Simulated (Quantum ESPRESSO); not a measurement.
# TiAs (P4/mmm) in Quantum ESPRESSO: convergence with wavefunction cutoff

Aim: find how far wavefunction cutoff must go before the results for TiAs settle, at PBE. This setting moves, with any that are tied to it; all else stays.

Program: Quantum ESPRESSO 7.5. These are calculated values, not measurements. Logs are shortened: lines on timing, memory, paths and dates and some standing lists are left out, and cuts for length are marked.

### Step 1. The crystal as given

The structure is tetragonal, space group P4/mmm (No. 123). The conventional cell has a = 3.586 Å, b = 3.586 Å, c = 2.809 Å, α = 90.00°, β = 90.00°, γ = 90.00°. Around Ti (site symmetry 4/mmm) lie 4 As at 2.54 Å and 2 Ti at 2.81 Å. Around As (site symmetry 4/mmm) lie 4 Ti at 2.54 Å and 2 As at 2.81 Å.

The cell was built by a generator and needn't be a form met in nature.

### Step 2. With wavefunction cutoff 34 Ry

The input, pw.in:

```
&CONTROL
  calculation = 'scf'
  prefix = 'pwscf'
  outdir = './tmp'
  pseudo_dir = './pseudo'
  tprnfor = .true.
  tstress = .true.
  disk_io = 'nowf'
/
&SYSTEM
  ibrav = 0
  nat = 2
  ntyp = 2
  ecutwfc = 34
  nbnd = 21
  occupations = 'smearing'
  smearing = 'mv'
  degauss = 0.00999582
/
&ELECTRONS
  conv_thr = 4d-10
  electron_maxstep = 120
  mixing_beta = 0.5
/
ATOMIC_SPECIES
Ti    47.8670 Ti.upf
As    74.9216 As.upf
CELL_PARAMETERS angstrom
   3.5863300000    0.0000000000    0.0000000000
   0.0000000000    3.5863300000    0.0000000000
   0.0000000000    0.0000000000    2.8093200000
ATOMIC_POSITIONS crystal
Ti     0.0000000000    0.0000000000    0.0000000000
As     0.5000000000    0.5000000000    0.0000000000
K_POINTS automatic
8 8 9 0 0 0
```

Potentials or basis: PseudoDojo 0.4.1 SR PBE standard.

The run is started by

```bash
$ OMP_NUM_THREADS=1 pw.x -in pw.in > pw.out
```

Wall time 11 s (1 thread of Arm Neoverse V2, shared host); peak memory 0.05 GiB.

What came out:

| Item | Value |
| --- | --- |
| Free energy | -4365.8255 eV |
| Pressure | -1520.6 GPa |
| Band gap on the k mesh | none (metal or under the smearing width) |

### Step 3. With wavefunction cutoff 42 Ry

Changes to pw.in since step 2:

```diff
@@ -13,3 +13,3 @@
   ntyp = 2
-  ecutwfc = 34
+  ecutwfc = 42
   nbnd = 21
```

Potentials or basis: PseudoDojo 0.4.1 SR PBE standard.

The run is started by

```bash
$ OMP_NUM_THREADS=1 pw.x -in pw.in > pw.out
```

Wall time 18 s (1 thread of Arm Neoverse V2, shared host); peak memory 0.05 GiB.

Results:

| Item | Value |
| --- | --- |
| Free energy | -4451.4620 eV |
| Pressure | -860.4 GPa |
| Band gap on the k mesh | none (metal or under the smearing width) |

### Step 4. With wavefunction cutoff 50 Ry

Changes to pw.in since step 3:

```diff
@@ -13,3 +13,3 @@
   ntyp = 2
-  ecutwfc = 42
+  ecutwfc = 50
   nbnd = 21
```

The run is started by

```bash
$ OMP_NUM_THREADS=1 pw.x -in pw.in > pw.out
```

Run time: 21 s. Hardware: 1 thread of Arm Neoverse V2, shared host; peak memory 0.07 GiB.

What came out:

```
Free energy            : -4487.2820 eV
Pressure               : -370.0 GPa
Band gap on the k mesh : none (metal or under the smearing width)
```

### Step 5. With wavefunction cutoff 59 Ry

Changes to pw.in since step 4:

```diff
@@ -13,3 +13,3 @@
   ntyp = 2
-  ecutwfc = 50
+  ecutwfc = 59
   nbnd = 21
```

The run is started by

```bash
$ OMP_NUM_THREADS=1 pw.x -in pw.in > pw.out
```

It took 26 s on 1 thread of Arm Neoverse V2, shared host; peak memory 0.08 GiB.

Results:

- Free energy: -4499.4094 eV
- Pressure: -90.5 GPa
- Band gap on the k mesh: none (metal or under the smearing width)

### Step 6. With wavefunction cutoff 67 Ry

Changes to pw.in since step 5:

```diff
@@ -13,3 +13,3 @@
   ntyp = 2
-  ecutwfc = 59
+  ecutwfc = 67
   nbnd = 21
```

Potentials or basis: PseudoDojo 0.4.1 SR PBE standard.

The run is started by

```bash
$ OMP_NUM_THREADS=1 pw.x -in pw.in > pw.out
```

It took 31 s on 1 thread of Arm Neoverse V2, shared host; peak memory 0.09 GiB.

The run converged. Its results:

* Free energy: -4501.5071 eV
* Pressure: -12.7 GPa
* Band gap on the k mesh: none (metal or under the smearing width)

### Step 7. With wavefunction cutoff 76 Ry

Changes to pw.in since step 6:

```diff
@@ -13,3 +13,3 @@
   ntyp = 2
-  ecutwfc = 67
+  ecutwfc = 76
   nbnd = 21
```

The run is started by

```bash
$ OMP_NUM_THREADS=1 pw.x -in pw.in > pw.out
```

It took 39 s on 1 thread of Arm Neoverse V2, shared host; peak memory 0.11 GiB.

Results (log left out):

```yaml
Free_energy: -4501.7960 eV
Pressure: 3.9 GPa
Band_gap_on_the_k_mesh: none (metal or under the smearing width)
```

### Step 8. With wavefunction cutoff 84 Ry

Changes to pw.in since step 7:

```diff
@@ -13,3 +13,3 @@
   ntyp = 2
-  ecutwfc = 76
+  ecutwfc = 84
   nbnd = 21
```

The run is started by

```bash
$ OMP_NUM_THREADS=1 pw.x -in pw.in > pw.out
```

Run time: 40 s. Hardware: 1 thread of Arm Neoverse V2, shared host; peak memory 0.13 GiB.

Results (log left out):

| Quantity | Value |
| --- | --- |
| Free energy | -4501.8068 eV |
| Pressure | 5.0 GPa |
| Band gap on the k mesh | none (metal or under the smearing width) |

### Step 9. With wavefunction cutoff 101 Ry

Changes to pw.in since step 8:

```diff
@@ -13,3 +13,3 @@
   ntyp = 2
-  ecutwfc = 84
+  ecutwfc = 101
   nbnd = 21
```

Potentials or basis: PseudoDojo 0.4.1 SR PBE standard.

The run is started by

```bash
$ OMP_NUM_THREADS=1 pw.x -in pw.in > pw.out
```

It took 67 s on 1 thread of Arm Neoverse V2, shared host; peak memory 0.15 GiB.

The run converged. Its results:

```
Free energy            : -4501.8075 eV
Pressure               : 5.0 GPa
Band gap on the k mesh : none (metal or under the smearing width)
```

### Step 10. With wavefunction cutoff 126 Ry

Changes to pw.in since step 9:

```diff
@@ -13,3 +13,3 @@
   ntyp = 2
-  ecutwfc = 101
+  ecutwfc = 126
   nbnd = 21
```

Potentials or basis: PseudoDojo 0.4.1 SR PBE standard.

The run is started by

```bash
$ OMP_NUM_THREADS=1 pw.x -in pw.in > pw.out
```

pw.out:

```text
This program is part of the open-source Quantum ESPRESSO suite
     for quantum simulation of materials; please cite
[... 9 lines left out ...]
     --------------------
     sticks:   dense  smooth     PW     G-vecs:    dense   smooth      PW
     Sum        1861    1861    529                46521    46521    7221

     Using Slab Decomposition

     bravais-lattice index     =            0
     lattice parameter (alat)  =       6.7772  a.u.
     unit-cell volume          =     243.8363 (a.u.)^3
     number of atoms/cell      =            2
     number of atomic types    =            2
     number of electrons       =        27.00
     number of Kohn-Sham states=           21
     kinetic-energy cutoff     =     126.0000  Ry
     charge density cutoff     =     504.0000  Ry
     scf convergence threshold =      4.0E-10
     mixing beta               =       0.5000
     number of iterations used =            8  plain     mixing
     Exchange-correlation= PBE
                           (   1   4   3   4   0   0   0)

     celldm(1)=   6.777181  celldm(2)=   0.000000  celldm(3)=   0.000000
     celldm(4)=   0.000000  celldm(5)=   0.000000  celldm(6)=   0.000000

     crystal axes: (cart. coord. in units of alat)
               a(1) = (   1.000000   0.000000   0.000000 )
               a(2) = (   0.000000   1.000000   0.000000 )
               a(3) = (   0.000000   0.000000   0.783341 )

     reciprocal axes: (cart. coord. in units 2 pi/alat)
               b(1) = (  1.000000  0.000000  0.000000 )
               b(2) = (  0.000000  1.000000  0.000000 )
               b(3) = (  0.000000  0.000000  1.276583 )

     PseudoPot. # 1 for Ti read from file:
     Ti.upf
     Pseudo is Norm-conserving + core correction, Zval = 12.0
     Generated using ONCVPSP code by D. R. Hamann
     Using radial grid of 1586 points,  6 beta functions with:
                l(1) =   0
                l(2) =   0
                l(3) =   1
                l(4) =   1
                l(5) =   2
                l(6) =   2

     PseudoPot. # 2 for As read from file:
     As.upf
     Pseudo is Norm-conserving + core correction, Zval = 15.0
     Generated using ONCVPSP code by D. R. Hamann
     Using radial grid of 1358 points,  6 beta functions with:
                l(1) =   0
                l(2) =   0
                l(3) =   1
                l(4) =   1
                l(5) =   2
                l(6) =   2

     atomic species   valence    mass     pseudopotential
     Ti               12.00    47.86700     Ti( 1.00)
     As               15.00    74.92160     As( 1.00)

     16 Sym. Ops., with inversion, found

   Cartesian axes

     site n.     atom                  positions (alat units)
         1        Ti     tau(   1) = (   0.0000000   0.0000000   0.0000000  )
         2        As     tau(   2) = (   0.5000000   0.5000000   0.0000000  )

     number of k points=    75  Marzari-Vanderbilt smearing, width (Ry)=  0.0100
                       cart. coord. in units 2pi/alat
        k(    1) = (   0.0000000   0.0000000   0.0000000), wk =   0.0034722
        k(    2) = (   0.0000000   0.0000000   0.1418425), wk =   0.0069444
        k(    3) = (   0.0000000   0.0000000   0.2836851), wk =   0.0069444
        k(    4) = (   0.0000000   0.0000000   0.4255276), wk =   0.0069444
        k(    5) = (   0.0000000   0.0000000   0.5673702), wk =   0.0069444
        k(    6) = (   0.0000000   0.1250000   0.0000000), wk =   0.0138889
[... 67 lines left out ...]
        k(   74) = (  -0.5000000  -0.5000000   0.4255276), wk =   0.0069444
        k(   75) = (  -0.5000000  -0.5000000   0.5673702), wk =   0.0069444

     Dense  grid:    46521 G-vectors     FFT dimensions: (  50,  50,  40)

     Initial potential from superposition of free atoms

     starting charge      26.9982, renormalised to      27.0000
     Starting wfcs are   19 randomized atomic wfcs +    2 random wfcs

     Self-consistent Calculation

     iteration #  1     ecut=   126.00 Ry     beta= 0.50
     Davidson diagonalization with overlap
     ethr =  1.00E-02,  avg # of iterations =  4.0

     Threshold (ethr) on eigenvalues was too large:
     Diagonalizing with lowered threshold

     Davidson diagonalization with overlap
     ethr =  9.97E-05,  avg # of iterations =  3.9

     total energy              =    -330.87533639 Ry
     estimated scf accuracy    <       0.02828774 Ry

     iteration #  2     ecut=   126.00 Ry     beta= 0.50
     Davidson diagonalization with overlap
     ethr =  1.05E-04,  avg # of iterations =  1.1

     total energy              =    -330.87616288 Ry
     estimated scf accuracy    <       0.00434099 Ry

     iteration #  3     ecut=   126.00 Ry     beta= 0.50
     Davidson diagonalization with overlap
     ethr =  1.61E-05,  avg # of iterations =  2.7

     total energy              =    -330.87629421 Ry
     estimated scf accuracy    <       0.00278789 Ry
[... 19 lines left out ...]
     total energy              =    -330.87680197 Ry
     estimated scf accuracy    <       0.00000011 Ry

     iteration #  7     ecut=   126.00 Ry     beta= 0.50
     Davidson diagonalization with overlap
     ethr =  3.96E-10,  avg # of iterations =  2.9

     total energy              =    -330.87680200 Ry
     estimated scf accuracy    <          3.1E-09 Ry

     iteration #  8     ecut=   126.00 Ry     beta= 0.50
     Davidson diagonalization with overlap
     ethr =  1.14E-11,  avg # of iterations =  3.0

     End of self-consistent calculation

          k = 0.0000 0.0000 0.0000 (  5819 PWs)   bands (ev):

   -43.8053 -22.5435 -22.4458 -22.4458 -22.3791 -22.3469 -20.1510 -20.1510
   -19.7126   0.0044  11.6289  11.7428  11.9825  11.9825  13.6145  15.4734
    15.4734  16.7758  17.5439  21.9759  23.9904

          k = 0.0000 0.0000 0.1418 (  5851 PWs)   bands (ev):

   -43.7984 -22.5358 -22.4482 -22.4482 -22.3789 -22.3466 -20.1450 -20.1450
   -19.7697   0.2106  11.7397  11.8628  12.1159  12.1159  13.6594  15.2671
    15.2671  15.9988  17.0247  22.0010  25.9800

          k = 0.0000 0.0000 0.2837 (  5811 PWs)   bands (ev):

   -43.7808 -22.5162 -22.4542 -22.4542 -22.3783 -22.3460 -20.1297 -20.1297
   -19.9126   0.8089  11.2974  12.0384  12.4731  12.4731  13.7756  14.8017
    14.8017  14.8247  17.3302  22.0782  26.1271
[... 391 lines left out ...]
          k = 0.3750-0.5000 0.4255 (  5836 PWs)   bands (ev):

   -43.7548 -22.4935 -22.4626 -22.4621 -22.3808 -22.3375 -20.1586 -20.1460
   -20.0617   2.9561   9.7194   9.9419  11.0750  13.0029  13.3740  14.7492
    15.1487  16.4693  16.8286  21.3333  21.7605

          k = 0.3750-0.5000 0.5674 (  5820 PWs)   bands (ev):

   -43.7417 -22.4789 -22.4672 -22.4667 -22.3803 -22.3371 -20.1629 -20.1459
   -20.1336   3.7739   9.1301  10.6044  11.0764  12.0303  12.4244  15.1611
    15.8207  16.5054  17.2273  20.9066  21.1094

          k =-0.5000-0.5000 0.0000 (  5836 PWs)   bands (ev):

   -43.7987 -22.5417 -22.4468 -22.4468 -22.3784 -22.3380 -20.2017 -20.2017
   -19.7069   1.3677   8.6311   8.6311  11.9293  14.9360  15.1497  15.1497
    15.3119  15.4598  18.6136  25.3199  25.6442

          k =-0.5000-0.5000 0.1418 (  5852 PWs)   bands (ev):

   -43.7918 -22.5340 -22.4492 -22.4492 -22.3781 -22.3378 -20.1950 -20.1950
   -19.7632   1.5626   8.7902   8.7902  12.3152  14.8612  14.8612  14.9620
    15.2037  15.3989  17.2778  24.6109  24.6109

          k =-0.5000-0.5000 0.2837 (  5804 PWs)   bands (ev):

   -43.7743 -22.5144 -22.4554 -22.4554 -22.3775 -22.3372 -20.1781 -20.1781
   -19.9040   2.1278   9.2554   9.2554  13.3876  13.4964  14.1086  14.1086
    15.0287  15.6634  16.2859  23.0357  23.0357

          k =-0.5000-0.5000 0.4255 (  5840 PWs)   bands (ev):

   -43.7544 -22.4920 -22.4624 -22.4624 -22.3768 -22.3366 -20.1588 -20.1588
   -20.0613   2.9723   9.9889   9.9889  11.1488  13.1070  13.1070  14.7372
    15.1058  16.1979  16.2645  21.6148  21.6148

          k =-0.5000-0.5000 0.5674 (  5812 PWs)   bands (ev):

   -43.7413 -22.4774 -22.4669 -22.4669 -22.3763 -22.3362 -20.1624 -20.1462
   -20.1462   3.7690   9.5181  10.9164  10.9164  12.0323  12.0323  15.1569
    15.3939  16.2155  17.5921  20.8195  20.8195

     the Fermi energy is    13.3731 ev

!    total energy              =    -330.87680200 Ry
     estimated scf accuracy    <          3.2E-10 Ry
     smearing contrib. (-TS)   =      -0.00041450 Ry
     internal energy E=F+TS    =    -330.87638750 Ry

     The total energy is F=E-TS. E is the sum of the following terms:
     one-electron contribution =    -138.76359510 Ry
     hartree contribution      =      82.25061972 Ry
     xc contribution           =     -65.10491270 Ry
     ewald contribution        =    -209.25849941 Ry

     convergence has been achieved in   8 iterations

     Forces acting on atoms (cartesian axes, Ry/au):

     atom    1 type  1   force =     0.00000000    0.00000000    0.00000000
     atom    2 type  2   force =     0.00000000    0.00000000    0.00000000

     Total force =     0.000000     Total SCF correction =     0.000000

     Computing stress (Cartesian axis) and pressure

          total   stress  (Ry/bohr**3)                   (kbar)     P=       49.98
   0.00028013   0.00000000   0.00000000           41.21        0.00        0.00
   0.00000000   0.00028013   0.00000000            0.00       41.21        0.00
   0.00000000   0.00000000   0.00045897            0.00        0.00       67.52

=------------------------------------------------------------------------------=
   JOB DONE.
=------------------------------------------------------------------------------=
```

It took 92 s on 1 thread of Arm Neoverse V2, shared host; peak memory 0.21 GiB.

Results:

```yaml
Free_energy: -4501.8082 eV
Pressure: 5.0 GPa
Band_gap_on_the_k_mesh: none (metal or under the smearing width)
```

### Step 11. Result

```tsv
wavefunction cutoff	energy less the tightest run, at zero smearing (meV/atom)	pressure (GPa)	SCF cycles	CPU time (s)	peak memory (GiB)
34 Ry	67991.38	-1520.62	10	11	0.05
42 Ry	25173.10	-860.44	10	18	0.05
50 Ry	7263.10	-369.99	10	21	0.07
59 Ry	1199.41	-90.52	8	26	0.08
67 Ry	150.58	-12.70	8	31	0.09
76 Ry	6.12	3.87	8	39	0.11
84 Ry	0.71	4.99	8	40	0.13
101 Ry	0.35	5.00	8	67	0.15
126 Ry	0.00	5.00	8	92	0.21
```

Against the tightest run, the energy stays within 1 meV/atom from 84 Ry on; the pressure stays within 0.1 GPa from 84 Ry on. The tightest run that finished is the yardstick and may itself not be fully converged.
